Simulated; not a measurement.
The elements of this relaxed trial crystal are hidden behind letters.

```
lattice vectors (Å)
   2.8532   -3.3259    0.0000
   2.8532    3.3259    0.0000
  -0.3271    0.0000    4.1814
fractional positions
X 0.5014 0.5014 0.0213
X 0.4287 0.9549 0.5335
X 0.9549 0.4287 0.5335
Z 0.4421 0.4421 0.5178
Z 0.0314 0.7354 0.0271
Z 0.7354 0.0314 0.0271
Z 0.9061 0.9061 0.3397
```

Computed with an electronic-structure code, DFT PBE, scalar-relativistic, plane waves, PAW. Cutoff 420 eV, Γ-centred 10×10×10 mesh (7-atom cell), Gaussian smearing of 0.10 eV, no spin polarisation.

```
Space group                                 : Cm (No. 8)
Conventional cell                           : a = 5.706 Å, b = 6.652 Å, c = 4.194 Å, β = 94.5°
Volume per atom                             : 11.34 Å³
Density                                     : 3.91 g/cm³
Formation energy                            : −0.15 eV/atom
Gap on the 10×10×10 mesh of the 7-atom cell : 0 eV (a metal)
```

Energies are uncorrected and count from the elements' standard states at the same level.

Problem. X is a d-block element of period 4 and Z is a p-block element of period 2. Which elements are they?

Solution. X = Ti, Z = B, so the formula is Ti3B4. Density times volume gives a mean mass of 3.91 × 11.34/1.6605 = 26.7 u per atom, and this set has 26.7 u. Among the elements that the hints allow, noble gases aside, only these give it. Ti on a site of symmetry m is surrounded by 2 B at 2.11–2.14 Å, 4 B at 2.39–2.44 Å, 1 B at 2.58 Å and 6 Ti at 2.91–3.04 Å; Ti on a site of symmetry 1 has 5 B at 2.13–2.39 Å, 1 B at 2.58 Å, 1 B at 2.72 Å, 5 Ti at 2.86–3.04 Å and 1 B at 2.88 Å; B on a site of symmetry m has 6 Ti at 2.11–2.25 Å; 2 more sites not described.

This cell was reached by moving the atoms of another relaxed cell at random and relaxing again, last within the group found; it had no such test of its own.

Wall times with 7 atoms in the input, where recorded: PBE single point, 3.6 s; PBE cell relaxation, 3.7 min. They ran on one thread of Intel Xeon 6975P-C (Granite Rapids). Launch command: `dft run input.yaml --threads 1 --pin off --max-ram 2048MiB --backend cpu --events-out ev --progress --plain --runs-dir out`. This isn't a like-for-like benchmark. The hosts were shared, so the times are rough. The program was a development build.
